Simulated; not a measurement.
**Relaxing Bi**

Method: DFT PBE, scalar-relativistic, plane waves, PAW. Cutoff 420 eV, Γ-centred k mesh, Gaussian smearing, no spin polarisation in the final step.

Bi was placed on the alpha-mercury structure type (R-3m, No. 166), at a guessed volume.

```xyz
1
Lattice="1.9472 1.1242 2.5145 -1.9472 1.1242 2.5145 0.0000 -2.2485 2.5145" Properties=species:S:1:pos:R:3 pbc="T T T"
Bi    0.0000    0.0000    0.0000
```

Cell and atoms relax at zero pressure; the relaxation can't lower the symmetry of the start.

Energies count from the standard state of Bi at the same level.

(1) What does it relax into?

(2) What are its volume, energy, density and gap?

## Answers

(1) It ends in Pm-3m (No. 221). The result has the simple cubic structure. Conventional cell: a = 3.276 Å. Bi is coordinated by 6 Bi at 3.28 Å.

```xyz
1
Lattice="3.2764 0.0000 0.0000 0.0000 3.2764 0.0000 0.0000 0.0000 3.2764" Properties=species:S:1:pos:R:3 pbc="T T T"
Bi    0.0000    0.0000    0.0000
```

(2) The volume per atom is 35.17 Å³. The density is 9.87 g/cm³ and the energy over the standard structure is 0.04 eV/atom. The gap on the 18×18×18 mesh is 0 eV (a metal).

The final run used a 18×18×18 mesh on its 1-atom cell and 0.10 eV smearing. The k mesh leaves about 4 meV/atom of noise in metals. Spin–orbit coupling is left out. Symmetry constrained the relaxation, so the result can be a saddle point.

Timing: 4 timed runs behind this took 1.2 s to 3.2 min of wall time each, on one thread (processor not recorded). Among them: PBE single point, 1.2 s; PBE cell relaxation (2 runs), 33 s to 3.2 min each. The times give a sense of scale, and aren't a controlled comparison. The program was a development build.
